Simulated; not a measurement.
A decomposition energy, worked out: MgO2

Theory: DFT PBE, scalar-relativistic, plane waves, PAW. All cells share a 420 eV cutoff and Γ-centred k meshes spaced at most about 0.3 Å⁻¹ (2π included). No spin polarisation.

Formation energies are uncorrected and refer to the elements' standard structures at the same level (O₂ as a molecule).

These are static total energies at zero pressure.

A trial structure of MgO2 (reached from: a cell proposed by chemical analogy; relaxed: space group Pa-3 (No. 205), a = 4.896 Å) has a formation energy of -1.678 eV/atom. It holds O–O pairs (shortest 1.50 Å, as in peroxide). At its composition the lowest mixture among the elements and 2 reference phases computed alike (others may be missing) consists of these:

```json
{"phase": "O2 (gas)", "source": "element", "ΔE_f (eV/atom)": "0.000"}
{"phase": "MgO (Fm-3m)", "source": "Materials Project", "ΔE_f (eV/atom)": "-2.685"}
```

Q: Write the balanced decomposition and find its energy per atom, per formula unit and per mole of formula units.

A: Balancing Mg and O gives 2 MgO2 → O2 + 2 MgO. The left side holds 6 atoms, and the products take 2/6 (O2) and 4/6 (MgO) of them. The mixture therefore lies at 2/6 × (0.000) + 4/6 × (-2.685) = -1.790 eV/atom. The reaction energy is -1.790 − (-1.678) = -0.112 eV/atom. Times 3 atoms that is -0.336 eV per MgO2, and times 96.485 it is -32 kJ per mole of MgO2. Decomposition is downhill, so the trial structure is unstable against this mixture. Entropy of the gas would favour the products further at finite temperature.
